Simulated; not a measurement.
Computed with an electronic-structure code on PBE0-D4/def2-TZVP structures; ΔE is electronic, products minus reactants. CCSD(T)/CBS adds triple-zeta CCSD(T) − MP2 to the extrapolated MP2 energy (def2 sets, frozen cores). This one scheme is used for every species. DFT in def2-TZVPP. Scalar relativity is left out up to krypton. One conformer a species, not always the lowest.

diethylzinc + H–F → `C[CH2][Zn][F]` + ethane  (ligand exchange at a Zn–C bond)

| level | ΔE (kJ/mol) |
| --- | --- |
| r2SCANh-D4 | -129.2 |
| CCSD/def2-TZVPP | -124.3 |

Problem. What does CCSD(T)/CBS give? (An estimate is asked.)

Solution. The calculation gave: -123.2 kJ/mol. The listed levels differ from it by -6.0, -1.1 kJ/mol.

Largest T1 diagnostic among the species: 0.015.

Leaving LDA and LC-ωPBE aside and taking each functional with its dispersion term where it has one, the values, not all of them listed here, spread over 20.0 kJ/mol, from B97M-V to revPBE-D4. LDA lies +11.2 kJ/mol from PBE without D4. In def2-TZVPP, CCSD(T) changes the Hartree–Fock value by +33.9 kJ/mol (the triples alone add +4.7 kJ/mol) and MP2 by +38.2 kJ/mol.

CCSD(T)/CBS has its own doubt, a few kJ/mol, so smaller differences from it don't rank the levels.

Wall-clock times of runs on species here: PBE0-D4/def2-TZVP vibrational analysis (4 runs), 1.2 s to 2 min each. They ran on 2 to 4 threads of AMD EPYC 7R13 or Arm Neoverse V1 (where recorded), plus one NVIDIA H100 GPU for one of the runs. Some shared hosts and GPUs; development build.
